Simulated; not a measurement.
NbRh, a known structure type with other elements, at an estimated volume

```
Rh Nb
1.0
     2.87408    0.00000    0.00000
     0.00000    2.87408    0.00000
     0.00000    0.00000    3.75858
Rh Nb
1 1
Direct
  0.00000 0.00000 0.00000
  0.50000 0.50000 0.50000
```

Level: PBE, no spin polarisation; 420 eV; 12×12×9 Γ-centred mesh; gaussian occupations (width 0.1343 eV); the program, fixed geometry.

Formation energy: -0.41 eV an atom against the elements' usual phases (free molecules for gases, crystals otherwise, with no correction for O₂ or N₂), so it is bound against them; other compounds may still compete. Relaxing would lower it.
Contacts: Rh–Nb at 2.77 Å: least valence density 0.33 e/Å³ and ELF 0.23 there. Rh–Rh at 2.87 Å: least valence density 0.31 e/Å³ and ELF 0.33 there. Nb–Nb at 2.87 Å: least valence density 0.30 e/Å³ and ELF 0.29 there. Both are smooth PAW fields, read partly inside the augmentation spheres.
Charges: Bader charges in e: Nb +0.98, Rh -0.98. In the mean Nb gives up most and Rh takes most.
Stress: The pressure is 5.7 GPa (compression positive), so with the atoms held at these fractions the cell would first expand. The principal stresses 3.7, 3.7, 9.9 GPa differ, so its shape would change too.
Electronic structure: It is a metal, with about 1.7 states/eV a cell as the mean within 0.25 eV of the Fermi level, mostly Nb d (62 %) and Rh d (27 %).

Origin: a known structure type with other elements, at an estimated volume, so it need not be a known compound.

Time and hardware: the run behind this (2 atoms in its input) took 15 s (wall time) on one thread (processor not recorded). The program was a development build.
